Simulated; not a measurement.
System: TaF$_{5}$ (parent space group No. 63, strained and rattled), 12 atoms in the cell.

All numbers below come from PBE, all-electron LAPW, point nucleus (development build).

k-mesh 4×2×1 Γ-centred; Fermi–Dirac smearing of 0.15 eV; no spin polarisation; no spin–orbit coupling.

```xyz
12
Lattice="-3.6039 0.0368 0.0011 1.8581 -5.4849 -0.0103 -0.0026 0.0147 8.5451" Properties=species:S:1:pos:R:3:forces:R:3 pbc="T T T" pressure_GPa=3.71
Ta   -2.0321   -1.8541    2.5788    0.0985    0.6566    1.7354
Ta   -2.1744   -1.8184    6.9597   -0.0451   -1.8609   -1.5752
F    -2.1793   -2.0299    0.3643    0.5070   -0.5857    0.5592
F    -2.0516   -1.6822    4.6718   -1.3389    0.4079   -0.9893
F    -0.3874   -1.1192    3.3615    1.0442    0.5856   -0.3568
F    -0.3305   -2.6661    1.8017   -0.1453    0.1790   -0.4371
F    -2.1027   -3.5325    6.1364   -0.0697    0.0744    0.3058
F    -2.1539   -0.0810    7.5402   -0.1197    1.6103    0.0174
F    -2.2103   -0.0806    1.8827    0.0335   -0.7409    0.2257
F    -2.0939   -3.6254    3.1376   -0.4120   -0.4453   -0.0801
F    -0.4270   -1.0854    6.1597    1.0431    0.6613   -0.3024
F    -0.3086   -2.7162    7.5436   -0.5955   -0.5423    0.8975
```

Forces are in eV/Å.

```
Largest force : 2.438 eV/Å on Ta2
```

The k-mesh is coarse, so these values belong to this mesh and can lie far from the converged ones.
